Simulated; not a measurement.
**BeS (I4cm) at 2 levels of theory**

One geometry, relaxed with PBE; plane waves with PAW potentials, scalar-relativistic. No spin polarisation. Gaps are the least over mesh and band path; pressure is positive in compression.

```yaml
crystal:
  lattice:
    - [-3.37458, 3.37458, 2.83877]
    - [3.37458, -3.37458, 2.83877]
    - [3.37458, 3.37458, -2.83877]
  atoms:
    - { symbol: Be, position: [0.54578, 0.04578, 0.22232] }
    - { symbol: Be, position: [0.82346, 0.32346, 0.77768] }
    - { symbol: Be, position: [0.04578, 0.82346, 0.50000] }
    - { symbol: Be, position: [0.32346, 0.54578, 0.50000] }
    - { symbol: S, position: [0.65755, 0.47321, 0.50000] }
    - { symbol: S, position: [0.97321, 0.15755, 0.50000] }
    - { symbol: S, position: [0.15755, 0.65755, 0.18434] }
    - { symbol: S, position: [0.47321, 0.97321, 0.81566] }
```

```csv
level,cutoff (eV),k mesh,gap (eV),pressure (GPa)
PBE,420,6×6×6,4.05,0.0
```

**Question.** What comes out on the same cell with r2SCAN?

**Answer.**
```tsv
level	cutoff (eV)	k mesh	gap (eV)	pressure (GPa)
r2SCAN	500	6×6×6	4.44	-0.3
```

Another cell of BeS relaxed alike, in P6_3mc, lies 88 meV/atom lower, so this cell isn't the stable form at this level.

It was reached by relaxing an invented guess, and it needn't be the stable form of this composition.

Wall times, where recorded: PBE cell relaxation (2 runs, 4 to 8 atoms), 12 to 46 s each; PBE single point (8 atoms), 3 min; r2SCAN single point (8 atoms), 3.6 min. They ran on one thread of Arm Neoverse V1. The times give a sense of scale, and aren't a controlled comparison. The hosts were shared with other jobs. The program was a development build.
